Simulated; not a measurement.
Mg2Ti2O3, before and after

This trial cell of Mg2Ti2O3 was written down by chemical analogy (R-3m, No. 166). Its size is a guess.

start:

Space group R-3m:H (No. 166). a = 3.100 Å, b = 3.100 Å, c = 30.800 Å, α = 90.00°, β = 90.00°, γ = 120.00°
```tsv
atom	site	symmetry	x	y	z
Mg	6c	3m	0.3333	0.6667	0.2914
Ti	6c	3m	0.6667	0.3333	0.2113
O	6c	3m	0.0000	0.0000	0.2500
O	3a	-3m	0.0000	0.0000	0.0000
```

Level of theory: DFT PBE, scalar-relativistic, plane waves, PAW. Cutoff 420 eV, Gaussian smearing, Γ-centred meshes. Cell and atoms relax first on a coarse mesh, the cell is then made exact in the group found at 0.06 to 0.08 Å, and last on a converged mesh; the steps can't lower the symmetry of their start. Collinear spin, starting moments Ti 1.0 (×2) μB; the moments died out early, so the last step has no spin.

end:

Space group R-3m:H (No. 166). a = 2.943 Å, b = 2.943 Å, c = 30.089 Å, α = 90.00°, β = 90.00°, γ = 120.00°
```json
{"atom": "Mg", "site": "6c", "symmetry": "3m", "x": "0.6667", "y": "0.3333", "z": "0.9589"}
{"atom": "Ti", "site": "6c", "symmetry": "3m", "x": "0.0000", "y": "0.0000", "z": "0.8711"}
{"atom": "O", "site": "6c", "symmetry": "3m", "x": "0.3333", "y": "0.6667", "z": "0.9186"}
{"atom": "O", "site": "3a", "symmetry": "-3m", "x": "0.0000", "y": "0.0000", "z": "0.0000"}
```

The symmetry stays R-3m (No. 166). The volume per atom shrinks by 12.0 %, from 12.2 to 10.7 Å³. The shortest distance goes from 2.15 Å (Ti–O) to 2.09 Å (Mg–O).

For Mg2Ti2O3, the volume per atom is 10.75 Å³ and the density is 4.25 g/cm³. The formation energy is −2.22 eV/atom and the gap on the 12×12×12 mesh of the 7-atom cell is 0 eV (a metal).

The zero of energy is the elements' standard structures at the same level (O₂ as a molecule); no fitted shifts are applied. Whether it is stable depends on the other phases of the system, which aren't compared here.

The last run used Gaussian smearing of 0.10 eV. A later test with randomly moved atoms came back to the same energy, though modes that don't fit the test's cell weren't probed.

Timing: of two of the runs behind this (PBE cell relaxation; inputs of 7 atoms), the shorter took 44 s of wall time and the longer 74 s, on one thread of Intel Xeon 6975P-C (Granite Rapids). Launch command: `dft run input.yaml --threads 1 --pin off --max-ram 2560MiB --backend cpu --events-out ev --progress --plain --runs-dir out`. The hosts were shared, so the times are rough. The program was a development build.
